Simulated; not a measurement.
Relaxed sheet of LuSb:

```yaml
crystal:
  lattice:
    - [4.95797, 0.00000, 0.00000]
    - [-2.47898, 4.29373, 0.00000]
    - [0.00000, 0.00000, 28.00000]
  periodic: [true, true, false]
  atoms:
    - { symbol: Lu, position: [0.33333, 0.66667, 0.50010] }
    - { symbol: Sb, position: [0.66667, 0.33333, 0.49990] }
```

Computed with DFT PBE+D3(BJ), scalar-relativistic, plane waves, PAW. Cutoff 420 eV; k points 6×6×1 on the computed 2-atom cell (Γ-centred); Gaussian smearing, width 0.02 eV; no spin polarisation. No periodic images along c.

Atoms relax at each strain; gaps are the least on the k mesh and, where one was run, the band path; stress is positive in compression. Unstrained, the thickness is 0.006 Å; its gap was read on the k mesh alone and doesn't compare with the rows, so it is left out.

Q: How does it respond to biaxial strain?

A: 
```csv
strain (%),ΔE (meV/cell),σxx (N/m),σyy (N/m),gap,thickness (Å)
-4,36.3,0.56,0.56,1.30 eV,0.734
-2,13.2,0.37,0.37,1.50 eV,0.494
+2,31.6,-1.13,-1.13,1.56 eV,0.006
+4,118.8,-2.02,-2.02,1.40 eV,0.006
+7,332.9,-3.00,-3.00,1.14 eV,0.006
```

Spin-orbit coupling is left out, which matters for the bands of heavy elements. The sheet is a generated trial structure of the honeycomb type, which may not exist.

Wall times with 2 atoms in the input, where recorded: PBE+D3(BJ) relaxation (5 runs), 18 to 57 s each; PBE+D3(BJ) cell relaxation, 47 s. They ran on 2 threads of Arm Neoverse V1. Each time covers all that its run computed. The hosts were shared, so the times are rough. The program was a development build.
